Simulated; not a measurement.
Set up this calculation, as the native input.

```
Task                : single point
Functional          : PBE
Potentials or basis : built-in PAW
Cutoff              : 420 eV (not typed: the program's choice for these potentials)
k mesh              : 8 × 8 × 8
Occupations         : fermi-dirac, width 0.05 eV
Spin                : no spin polarisation
Hubbard terms       : Pd d U = 4 eV
Hubbard projectors  : ortho-atomic (the default)
Double counting     : fll (the default)
```

GePd:

```xyz
2
Lattice="3.1717 0.0000 0.0000 0.0000 3.1717 0.0000 0.0000 0.0000 3.1717" Properties=species:S:1:pos:R:3 pbc="T T T"
Ge    0.0000    0.0000    0.0000
Pd    1.5858    1.5858    1.5858
```

The cell was built by a generator and needn't be a form met in nature.

These files were run (other wordings do the same):

input.yaml

```yaml
crystal:
  lattice:
    - [3.17167, 0.0, 0.0]
    - [0.0, 3.17167, 0.0]
    - [0.0, 0.0, 3.17167]
  atoms:
    - { symbol: Ge, position: [0.0, 0.0, 0.0] }
    - { symbol: Pd, position: [0.5, 0.5, 0.5] }
hamiltonian:
  xc: pbe
  pseudopotentials: { kind: paw }
  hubbard: { sites: [{ species: Pd, l: d, u_eff: 4.0 }] }
kpoints:
  mp_grid: { grid: [8, 8, 8] }
scf:
  occupations: { method: fermi_dirac, width: 0.05 }
output:
  forces: true
  stress: true
  eigenvalues: true
```

Potentials or basis: built-in PAW.

Run with:

```console
$ dft run input.yaml --threads 2 --pin off --max-ram 5632MiB --backend cpu --events-out ev --progress --plain --runs-dir out
```

It gave:

The pressure is 1.6 GPa and the band gap on the k mesh is none (metal or under the smearing width).

Caveat: U without spin polarisation on a metal has little footing; the U is typed as a test and isn't derived for this compound.

Run time: 1.2 s on 2 threads of Arm Neoverse V2 (shared host), peak memory 0.3 GiB.
